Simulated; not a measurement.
**Electron scattering at the Σ3 (111) boundary in fcc Ir with Ni (substitutional)**

Aim: the relaxed structure and the specific resistance of the Σ3 (111) boundary in fcc Ir with Ni (substitutional).

Calculated with an electronic-structure code; plane-wave DFT, PBE, PAW files, collinear spin; relaxation of a bicrystal slab with its lowest layers held; PAW set soft_1, in the first sound run; inputs show where later runs differ.

## 1. Set-up

The cell holds 16 atoms: 15 Ir and 1 Ni. Cell: a = 5.430 Å, b = 2.715 Å, c = 26.517 Å, α = 90.0°, β = 90.0°, γ = 120.0°. It derives from Ir. built on the (1 1 1) plane; 2 overlapping atoms removed and the grains opened by 0 Å. Vacuum lies along c.

## 2. Relaxing the bicrystal

The boundary is built by mirroring the lower grain in the boundary plane and removing any atoms that overlap; then the Ni is put in at the boundary. A thin bicrystal slab is relaxed first, with the lowest layers held and the upper grain free to shift and open.

input.yaml

```yaml
crystal:
  lattice:
    - [5.4297315514, 0.0, 0.0]
    - [-1.3574328878, 2.3511427296, 0.0]
    - [0.0, 0.0, 26.5167503645]
  atoms:
    - { symbol: Ir, position: [0.5, 1.0, 0.1885600585] }
    - { symbol: Ir, position: [0.0, 1.0, 0.1885600585] }
    - { symbol: Ir, position: [0.6666666667, 0.6666666667, 0.2721554687] }
    - { symbol: Ir, position: [0.1666666667, 0.6666666667, 0.2721554687] }
    - { symbol: Ir, position: [0.8333333333, 0.3333333333, 0.3557508789] }
    - { symbol: Ir, position: [0.3333333333, 0.3333333333, 0.3557508789] }
    - { symbol: Ni, position: [0.0, 0.0, 0.4393462891], spin: 1.0 }
    - { symbol: Ir, position: [0.5, 0.0, 0.4393462891] }
    - { symbol: Ir, position: [0.8333333333, 0.3333333333, 0.5229416992] }
    - { symbol: Ir, position: [0.3333333333, 0.3333333333, 0.5229416992] }
    - { symbol: Ir, position: [0.6666666667, 0.6666666667, 0.6065371094] }
    - { symbol: Ir, position: [0.1666666667, 0.6666666667, 0.6065371094] }
    - { symbol: Ir, position: [0.5, 1.0, 0.6901325196] }
    - { symbol: Ir, position: [0.0, 1.0, 0.6901325196] }
    - { symbol: Ir, position: [0.3333333334, 0.3333333333, 0.7737279298] }
    - { symbol: Ir, position: [0.8333333334, 0.3333333333, 0.7737279298] }
magnetization:
  spin_polarized: true
kpoints:
  mp_grid: { grid: [10, 10, 1] }
hamiltonian:
  xc: pbe
  pseudopotentials: { kind: paw, paw: { folder: soft_1 } }
scf:
  occupations: { method: fermi_dirac, width: 0.1 }
relax:
  f_tol: 0.03
  max_steps: 80
  constraints: [{ sites: [0, 1, 2, 3] }]
```

Launch:

```
$ dft run input.yaml --threads 4 --pin off --max-ram 15360MiB --backend cpu --events-out ev --progress --plain --runs-dir out
```

Numbers of over 12 decimals in the logs are rounded to 6 here.

Log:

```text
Engine: dft, aarch64-unknown-linux-gnu
Pseudopotentials: kind: paw
Pseudopotential: Ir, paw, valence charge 17, recommended cutoff 420 eV (normal), soft_1/Ir.paw
Pseudopotential: Ni, paw, valence charge 18, recommended cutoff 420 eV (normal), soft_1/Ni.paw
Functional definition: PBE
  parameter kappa = 0.804
  parameter beta = 0.066725
  exchange = pbe_x(kappa = kappa, mu = beta*pi^2/3)
  correlation = pbe_c(beta = beta)
Crystal: 16 atoms, lattice volume = 338.515 Å³
Basis set: ecut = 420 eV, 6599 PW (Γ), exchange–correlation on 80×40×360 points (8 copies of the dense FFT grid, shifted against one another)
Bands: 165, of which v1, the nominal top of the filled ones, is band 137 counted from 1 (136 counted from 0)
Symmetry: 2 space group operations
Space group: Pm (ITA 6), of the structure as read, at distance tolerance 7.0e-5 Å
Magnetic group: BNS 6.18 (UNI 25), of the structure as read, at distance tolerance 7.0e-5 Å
k-points: 36 of 100 (time reversal used)
Non-local potential: Ir, projectors of the file, l = 0: 3, l = 1: 2, l = 2: 2, l = 3: 1
Non-local potential: Ni, projectors of the file, l = 0: 3, l = 1: 2, l = 2: 3, l = 3: 1
PAW form: soft (Blöchl's): semilocal exchange-correlation on the pseudo side does not see the compensation charge
PAW one-centre angular grid: Ir, 590 points (default); XC on 64 Gauss nodes
PAW one-centre angular grid: Ni, 590 points (default); XC on 64 Gauss nodes
Initial density: superposition of atomic densities (neutral atoms: chi_scale 0, normalization atom)
Starting moments: Σ|m| = 1 μB on 1 of 16 sites
Initial wavefunctions: pseudopotential atomic-orbital guess
Functional: x = pbe(κ = 0.804, μ = 0.219515), c = pbe(β = 0.066725)
iter 1 solved again at ethr=2.89e-3 eV; its pass at ethr=3.10e-3 eV (dr2=7.90e0 eV) is discarded
SCF iter   1: F=—  HF=-184889.218455 eV  |F-HF|=—  |Δ(HF+E_count)|=         —  Δρ=2.02e-2 (↑1.99e-2 ↓2.02e-2)  dr2=7.91e0  dr2_m=1.61e-2  M=1.054 μB ∫|m|=1.234 μB  β_m=0.30  ethr=2.89e-3  ⟨swp⟩=2.1  Hψ=61289  notcnv=0
Mixer restart at iter 1: flushing history
preconditioner: auto → LDOS  [metal: Δε(μ)=0.006 eV  Ē_g=6.753 eV  σ=0.100 eV  W_gap=0.02  n_scr=82 (ndim 8)  ℏωp=24.3 eV  f_vac=0.290  D(μ)=17.16/eV (n_scr^D=182)]
spin=Collinear: LDOS preconditioning applied to the charge; magnetization (m = ρ↑ − ρ↓) channel mixes plain (no charge-response kernel on spin).
SCF iter   2: F=—  HF=-184888.374795 eV  |F-HF|=—  |Δ(HF+E_count)|=   8.44e-1  Δρ=1.21e-2 (↑1.21e-2 ↓1.21e-2)  dr2=2.54e0  dr2_m=1.09e-2  M=1.037 μB ∫|m|=1.248 μB  β_m=0.47  ethr=2.89e-3  ⟨swp⟩=2.2  Hψ=14369  notcnv=0  defer=11
SCF iter   3: F=—  HF=-184888.695801 eV  |F-HF|=—  |Δ(HF+E_count)|=   3.21e-1  Δρ=6.91e-3 (↑6.91e-3 ↓4.39e-3)  dr2=3.34e-1  dr2_m=1.93e-2  M=0.979 μB ∫|m|=1.238 μB  β_m=0.73  ethr=9.30e-4  ⟨swp⟩=2.2  Hψ=20703  notcnv=0  defer=424
SCF iter   4: F=—  HF=-184888.736767 eV  |F-HF|=—  |Δ(HF+E_count)|=   4.10e-2  Δρ=6.37e-3 (↑3.46e-3 ↓6.37e-3)  dr2=2.59e-1  dr2_m=3.80e-2  M=0.867 μB ∫|m|=1.141 μB  β_m=0.70  ethr=1.22e-4  ⟨swp⟩=2.9  Hψ=25338  notcnv=0  defer=445
SCF iter   5: F=—  HF=-184888.780392 eV  |F-HF|=—  |Δ(HF+E_count)|=         —  Δρ=1.17e-2 (↑9.65e-3 ↓1.17e-2)  dr2=1.23e-1  dr2_m=3.36e-1  M=0.460 μB ∫|m|=0.690 μB  β_m=0.70  ethr=9.49e-5  ⟨swp⟩=2.0  Hψ=16724  notcnv=0  defer=445
SCF iter   6: F=—  HF=-184888.754913 eV  |F-HF|=—  |Δ(HF+E_count)|=   2.55e-2  Δρ=6.97e-3 (↑5.03e-3 ↓6.97e-3)  dr2=2.89e-2  dr2_m=1.08e-1  M=0.332 μB ∫|m|=0.516 μB  β_m=0.85  ethr=4.50e-5  ⟨swp⟩=2.1  Hψ=17404  notcnv=0  defer=444
SCF iter   7: F=—  HF=-184888.776300 eV  |F-HF|=—  |Δ(HF+E_count)|=   2.14e-2  Δρ=5.13e-3 (↑5.13e-3 ↓1.48e-3)  dr2=9.50e-2  dr2_m=2.43e-2  M=0.182 μB ∫|m|=0.294 μB  β_m=0.62  ethr=1.06e-5  ⟨swp⟩=2.9  Hψ=27354  notcnv=0  defer=439
SCF iter   8: F=—  HF=-184888.750732 eV  |F-HF|=—  |Δ(HF+E_count)|=   2.56e-2  Δρ=1.72e-3 (↑1.72e-3 ↓7.64e-4)  dr2=6.60e-3  dr2_m=3.93e-3  M=0.107 μB ∫|m|=0.191 μB  β_m=0.61  ethr=1.06e-5  ⟨swp⟩=2.5  Hψ=23821  notcnv=0  defer=430
SCF iter   9: F=—  HF=-184888.749425 eV  |F-HF|=—  |Δ(HF+E_count)|=   1.31e-3  Δρ=3.66e-4 (↑3.66e-4 ↓2.90e-4)  dr2=6.45e-4  dr2_m=2.42e-4  M=0.045 μB ∫|m|=0.096 μB  β_m=0.66  ethr=2.42e-6  ⟨swp⟩=2.3  Hψ=20527  notcnv=0  defer=434
SCF iter  10: F=—  HF=-184888.749546 eV  |F-HF|=—  |Δ(HF+E_count)|=   1.21e-4  Δρ=1.63e-4 (↑1.63e-4 ↓1.36e-4)  dr2=1.32e-4  dr2_m=5.14e-5  M=0.019 μB ∫|m|=0.050 μB  β_m=0.71  ethr=2.36e-7  ⟨swp⟩=3.1  Hψ=24548  notcnv=0  defer=434
SCF iter  11: F=—  HF=-184888.749610 eV  |F-HF|=—  |Δ(HF+E_count)|=   6.37e-5  Δρ=1.21e-4 (↑6.60e-5 ↓1.21e-4)  dr2=5.05e-5  dr2_m=1.70e-5  M=0.008 μB ∫|m|=0.025 μB  β_m=0.71  ethr=4.83e-8  ⟨swp⟩=2.5  Hψ=22841  notcnv=0  defer=434
SCF iter  12: F=—  HF=-184888.749611 eV  |F-HF|=—  |Δ(HF+E_count)|=   8.95e-7  Δρ=7.13e-5 (↑5.70e-5 ↓7.13e-5)  dr2=4.94e-6  dr2_m=1.24e-5  M=0.004 μB ∫|m|=0.016 μB  β_m=0.77  ethr=1.85e-8  ⟨swp⟩=2.1  Hψ=17906  notcnv=0  defer=434
SCF iter  13: F=—  HF=-184888.749614 eV  |F-HF|=—  |Δ(HF+E_count)|=   3.12e-6  Δρ=1.32e-5 (↑1.30e-5 ↓1.32e-5)  dr2=1.72e-6  dr2_m=3.88e-7  M=-0.001 μB ∫|m|=0.004 μB  β_m=0.73  ethr=1.81e-9  ⟨swp⟩=3.0  Hψ=26829  notcnv=0  defer=434
SCF iter  14: F=—  HF=-184888.749614 eV  |F-HF|=—  |Δ(HF+E_count)|=   1.06e-8  Δρ=1.25e-5 (↑1.25e-5 ↓1.17e-5)  dr2=3.19e-6  dr2_m=1.36e-7  M=-0.001 μB ∫|m|=0.002 μB  β_m=0.80  ethr=6.29e-10  ⟨swp⟩=1.5  Hψ=34350  notcnv=0
SCF iter  15: F=—  HF=-184888.749614 eV  |F-HF|=—  |Δ(HF+E_count)|=   3.45e-8  Δρ=5.28e-6 (↑5.28e-6 ↓4.95e-6)  dr2=2.96e-7  dr2_m=6.33e-8  M=-0.001 μB ∫|m|=0.001 μB  β_m=0.90  ethr=6.29e-10  ⟨swp⟩=2.4  Hψ=22295  notcnv=0
SCF iter  16: F=-184888.749614 eV  HF=-184888.749614 eV  |F-HF|=7.14e-7  |Δ(HF+E_count)|=   9.52e-8  Δρ=6.01e-6 (↑6.01e-6 ↓5.66e-6)  dr2=7.43e-7  dr2_m=1.13e-8  M=-0.000 μB ∫|m|=0.001 μB  ethr=1.09e-10  ⟨swp⟩=2.2  Hψ=21872  notcnv=0
WARN: the starting moments were not kept: the SCF closed with an absolute magnetisation of 6.2e-4 μB, where they sum to 1 μB in size (1 site). That is at most 0.1 of that sum. Measured as dr2_m measures the in/out step, that magnetisation stands 3.8e-8 eV from none, at or under the dr2_threshold of 2.3e-5 eV: it is no larger than a step whose dr2_m would equal this threshold. The system may hold no moment; this SCF s [...]
SCF 1 converged in 16 iterations: F = -184888.749614 eV  dr2 = 7.43e-7
  greatest PAW one-centre occupation: 1.000 electrons in one spin orbital (limit 2), on the Ni atom at site 6 (counted from 0), in its partial waves of l = 1
[...]
SCF iter   2: F=—  HF=-184888.775128 eV  |F-HF|=—  |Δ(HF+E_count)|=   4.99e-4  Δρ=5.77e-4 (↑5.73e-4 ↓5.77e-4)  dr2=2.93e-3  dr2_m=6.91e-4  M=-0.001 μB ∫|m|=0.002 μB  β_m=0.57  ethr=5.87e-6  ⟨swp⟩=2.1  Hψ=18828  notcnv=0  defer=438
SCF iter   3: F=—  HF=-184888.775401 eV  |F-HF|=—  |Δ(HF+E_count)|=   2.73e-4  Δρ=2.12e-4 (↑2.12e-4 ↓2.06e-4)  dr2=4.11e-4  dr2_m=4.06e-5  M=-0.000 μB ∫|m|=0.001 μB  β_m=0.50  ethr=1.07e-6  ⟨swp⟩=2.0  Hψ=21855  notcnv=0  defer=438
SCF iter   4: F=—  HF=-184888.775318 eV  |F-HF|=—  |Δ(HF+E_count)|=   8.25e-5  Δρ=5.55e-5 (↑5.55e-5 ↓5.41e-5)  dr2=4.01e-5  dr2_m=2.26e-6  M=-0.000 μB ∫|m|=0.001 μB  β_m=0.50  ethr=1.50e-7  ⟨swp⟩=2.9  Hψ=24396  notcnv=0  defer=438
SCF iter   5: F=—  HF=-184888.775315 eV  |F-HF|=—  |Δ(HF+E_count)|=   3.52e-6  Δρ=1.80e-5 (↑1.80e-5 ↓1.43e-5)  dr2=3.26e-6  dr2_m=3.05e-7  M=-0.000 μB ∫|m|=0.001 μB  β_m=0.50  ethr=1.47e-8  ⟨swp⟩=2.9  Hψ=26125  notcnv=0  defer=438
SCF iter   6: F=—  HF=-184888.775315 eV  |F-HF|=—  |Δ(HF+E_count)|=   7.13e-7  Δρ=2.39e-5 (↑2.13e-5 ↓2.39e-5)  dr2=1.55e-5  dr2_m=1.91e-8  M=-0.000 μB ∫|m|=0.000 μB  β_m=0.55  ethr=1.20e-9  ⟨swp⟩=2.2  Hψ=17960  notcnv=0  defer=438
SCF iter   7: F=-184888.775306 eV  HF=-184888.775315 eV  |F-HF|=9.36e-6  |Δ(HF+E_count)|=   5.34e-8  Δρ=1.89e-5 (↑1.70e-5 ↓1.89e-5)  dr2=9.69e-6  dr2_m=7.14e-9  M=-0.000 μB ∫|m|=0.000 μB  ethr=1.20e-9  ⟨swp⟩=1.9  Hψ=28880  notcnv=0
the starting moments were not kept: the SCF closed with an absolute magnetisation of 3.3e-4 μB, where they sum to 1 μB in size (1 site). That is at most 0.1 of that sum. Measured as dr2_m measures the in/out step, that magnetisation stands 7.4e-8 eV from none, at or under the dr2_threshold of 1.3e-5 eV: it is no larger than a step whose dr2_m would equal this threshold.
SCF 3 converged in 7 iterations: F = -184888.775306 eV  dr2 = 9.69e-6
relax step   3: F+E_penalty+E_count = -184888.77530603 eV  Δ(F+E_penalty+E_count) = -2.364e-2 eV  max|allowed force component| = 2.443e-2 eV/Å  Δτ_max = 0.0353 Å  (7 SCF iters, dr2 threshold 1.29e-5 eV, accepted)
iter 1 solved again at ethr=3.92e-11 eV; its pass at ethr=3.10e-3 eV (dr2=1.07e-7 eV) is discarded
SCF iter   1: F=—  HF=-184888.775315 eV  |F-HF|=—  |Δ(HF+E_count)|=         —  Δρ=3.52e-6 (↑2.36e-6 ↓3.52e-6)  dr2=1.08e-7  dr2_m=1.89e-8  M=-0.000 μB ∫|m|=0.000 μB  β_m=0.65  ethr=3.92e-11  ⟨swp⟩=2.1  Hψ=31348  notcnv=0  defer=438
preconditioner: auto → LDOS  [metal: Δε(μ)=0.000 eV  Ē_g=6.621 eV  σ=0.100 eV  W_gap=0.00  n_scr=58 (ndim 8)  ℏωp=24.3 eV  f_vac=0.295  D(μ)=17.82/eV (n_scr^D=184)]
spin=Collinear: LDOS preconditioning applied to the charge; magnetization (m = ρ↑ − ρ↓) channel mixes plain (no charge-response kernel on spin).
SCF iter   2: F=—  HF=-184888.775315 eV  |F-HF|=—  |Δ(HF+E_count)|=   1.87e-8  Δρ=2.73e-6 (↑2.73e-6 ↓1.27e-6)  dr2=3.15e-8  dr2_m=9.29e-9  M=-0.000 μB ∫|m|=0.000 μB  β_m=0.49  ethr=3.92e-11  ⟨swp⟩=2.4  Hψ=22549  notcnv=0  defer=438
SCF iter   3: F=—  HF=-184888.775315 eV  |F-HF|=—  |Δ(HF+E_count)|=   3.49e-9  Δρ=1.76e-6 (↑1.76e-6 ↓1.37e-6)  dr2=9.73e-9  dr2_m=6.89e-9  M=-0.000 μB ∫|m|=0.000 μB  β_m=0.67  ethr=1.15e-11  ⟨swp⟩=2.6  Hψ=20267  notcnv=0  defer=438
SCF iter   4: F=-184888.775315 eV  HF=-184888.775315 eV  |F-HF|=7.57e-9  |Δ(HF+E_count)|=   2.44e-8  Δρ=6.05e-7 (↑6.05e-7 ↓3.26e-7)  dr2=6.39e-9  dr2_m=2.35e-10  M=-0.000 μB ∫|m|=0.000 μB  ethr=3.56e-12  ⟨swp⟩=1.8  Hψ=42643  notcnv=0
the starting moments were not kept: the SCF closed with an absolute magnetisation of 9.3e-5 μB, where they sum to 1 μB in size (1 site). That is at most 0.1 of that sum. Measured as dr2_m measures the in/out step, that magnetisation stands 4.9e-9 eV from none, at or under the dr2_threshold of 1.0e-7 eV: it is no larger than a step whose dr2_m would equal this threshold.
SCF 4 converged in 4 iterations: F = -184888.775315 eV  dr2 = 6.39e-9
relax step   4: F+E_penalty+E_count = -184888.77531526 eV  Δ(F+E_penalty+E_count) = -9.232e-6 eV  max|allowed force component| = 2.445e-2 eV/Å  Δτ_max = 0.0000 Å  (4 SCF iters, accepted)
SCF converged after 4 iterations
Magnetization: -0.0001 μB (136.5000 up, 136.5000 down)
Absolute magnetization: 0.0001 μB (∫|ρ↑−ρ↓|, with the PAW one-centre terms)
Spin contamination: 0.0000 ħ² per cell (⟨S²⟩ above its minimum at these occupations)
Per-site moments (μB) at R_I (Å): [(3.026121028129792e-6, 1.119882), (1.6484865085719232e-6, 1.119882), (1.775014337874033e-6, 1.119882), (4.886185566461978e-7, 1.119882), (-4.549576939906607e-6, 1.109126), (-2.6755877421229045e-6, 1.109188), (-3.8592762293442615e-5, 1.109126), (-1.6189954537375913e-5, 1.108451), (-7.483694366480549e-6, 1.109324), (-3.6056934867093443e-6, 1.108451), (9.383283840684384e-7, 1.118604), (5.935737581266684e-8, 1.118604), (1.7344553998978443e-6, 1.113493), (6.936581089263798e-7, 1.112280), (-2.1568199852548675e-7, 1.113494), (1.2887382385453387e-6, 1.112280)]
Free energy (F): -184888.775315 eV
Harris-Foulkes:  -184888.775315 eV  (|F-HF|=7.57e-9)
Internal energy: -184888.181243 eV  (E = F + TS)
E sigma→0 (E₀):  -184888.478279 eV
Entropy (-TS):   -0.594072 eV (-37.129 meV/atom)
Fermi energy:    14.827265 eV
--- Per-component energies (eV) ---
  E_band       = -4318.311948
  E_kinetic    = 8424.790964
  E_local      = -285407.267198  (includes V_loc(G=0)·N_el)
  E_nonlocal   = 2731.789329
  E_hartree    = 139362.475445
  E_xc         = -3559.880376
  E_vxc        = -3986.891025  (∫ρ·V_xc dr)
  E_paw        = -140633.325542  (= ΣΔE_a)
  E_vpaw       = -4805.672437  (= ΣTr[D̂ρ^β])
  E_aug_tail   = 0.006160  (compensation charges beyond the density's cutoff)
  E_ewald      = 94193.229974
  E_smearing   = -0.594072  (= −TS)
  E_closure    = 0.000000  (closes the sum)
  Σ components = -184888.775315   (vs F -184888.775315, Δ=0.00e0)
--- Forces (eV/Å), atoms counted from 1 ---
  atom   1  Ir     0.06650429     0.03839627     0.17030390
  atom   2  Ir    -0.06355506    -0.03669353     0.15884779
  atom   3  Ir     0.04050545     0.02338583    -0.09442749
  atom   4  Ir    -0.04499072    -0.02597540    -0.22952199
  atom   5  Ir     0.01009264     0.00582699    -0.00345085
  atom   6  Ir    -0.00722931    -0.00417385    -0.01728206
  atom   7  Ni     0.01616017     0.00933008    -0.00656209
  atom   8  Ir    -0.01538487    -0.00888246    -0.00424791
  atom   9  Ir     0.01293305     0.00746690    -0.02040726
  atom  10  Ir    -0.01085740    -0.00626852    -0.01326287
  atom  11  Ir    -0.00213890    -0.00123489     0.01089135
  atom  12  Ir    -0.00239014    -0.00137995     0.02445080
  atom  13  Ir    -0.00053437    -0.00030852    -0.00776708
  atom  14  Ir     0.00067116     0.00038749    -0.00101413
  atom  15  Ir     0.00181211     0.00104622     0.01436660
  atom  16  Ir    -0.00159276    -0.00091958     0.01909423
  max |Σ_I F_I| component: 1.09e-5 eV/Å
--- Relaxed structure (4 steps of the walk, 4 accepted, 0 SCFs on fresh bases) ---
  F+E_penalty+E_count = -184888.77531526 eV   max|allowed force component| = 2.445e-2 eV/Å
  atoms:
    - { symbol: Ir, position: [0.500000, 1.000000, 0.188560] }
    - { symbol: Ir, position: [0.0, 1.000000, 0.188560] }
    - { symbol: Ir, position: [0.666667, 0.666667, 0.2721554687] }
    - { symbol: Ir, position: [0.166667, 0.666667, 0.2721554687] }
    - { symbol: Ir, position: [0.833909, 0.333909, 0.355979] }
    - { symbol: Ir, position: [0.334411, 0.334411, 0.355974] }
    - { symbol: Ni, position: [0.000562725, 0.000562725, 0.438368] }
    - { symbol: Ir, position: [0.497632, -0.0023676, 0.438586] }
    - { symbol: Ir, position: [0.834838, 0.334838, 0.520838] }
    - { symbol: Ir, position: [0.332875, 0.332875, 0.521019] }
    - { symbol: Ir, position: [0.666259, 0.666259, 0.605243] }
    - { symbol: Ir, position: [0.165494, 0.665494, 0.605587] }
    - { symbol: Ir, position: [0.499934, 0.999934, 0.689498] }
    - { symbol: Ir, position: [-0.00030579, 0.999694, 0.689670] }
    - { symbol: Ir, position: [0.333088, 0.333088, 0.772541] }
    - { symbol: Ir, position: [0.833000, 0.333000, 0.772411] }
```

Run time: 9.6 min. Hardware: 4 threads of Arm Neoverse V1, shared host; peak memory 3.3 GiB.

The steps of the relaxation:

| step | energy less that of the first step (eV) | largest force component (eV/Å) |
| --- | --- | --- |
| 1 | 0.0000 | 0.4782 |
| 2 | -0.0021 | 0.4543 |
| 3 | -0.0257 | 0.0244 |
| 4 | -0.0257 | 0.0245 |

The run keeps the 2 symmetry operations that it works with, so distortions that break them were not tested.

The atoms that moved most (Å):

| atom | dx | dy | dz | length |
| --- | --- | --- | --- | --- |
| Ir9 | 0.006 | 0.004 | -0.056 | 0.056 |
| Ir10 | -0.002 | -0.001 | -0.051 | 0.051 |
| Ir16 | -0.001 | -0.001 | -0.035 | 0.035 |
| Ir11 | -0.002 | -0.001 | -0.034 | 0.034 |
| Ir15 | -0.001 | -0.001 | -0.031 | 0.031 |
| Ni7 | 0.002 | 0.001 | -0.026 | 0.026 |
| Ir12 | -0.005 | -0.003 | -0.025 | 0.026 |
| Ir8 | -0.010 | -0.006 | -0.020 | 0.023 |

This step gave:

```
free energy             : -184888.7753 eV
energy at zero smearing : -184888.4783 eV
Fermi energy            : 14.83 eV
```

The largest force component on a free atom ends at 0.024 eV/Å, under the tolerance of 0.03, after 4 steps.

(Continued in part 2 of 2.)

[Logs are printed without paths, hosts, clocks, repeated set-up lines and the standing remarks that a program may print on its own settings, such as how far it seeks lower states.]

[Hosts, paths, dates, database ids (printed as entryN), source tags and the programs' standing remarks are cut or masked in the printed files.]
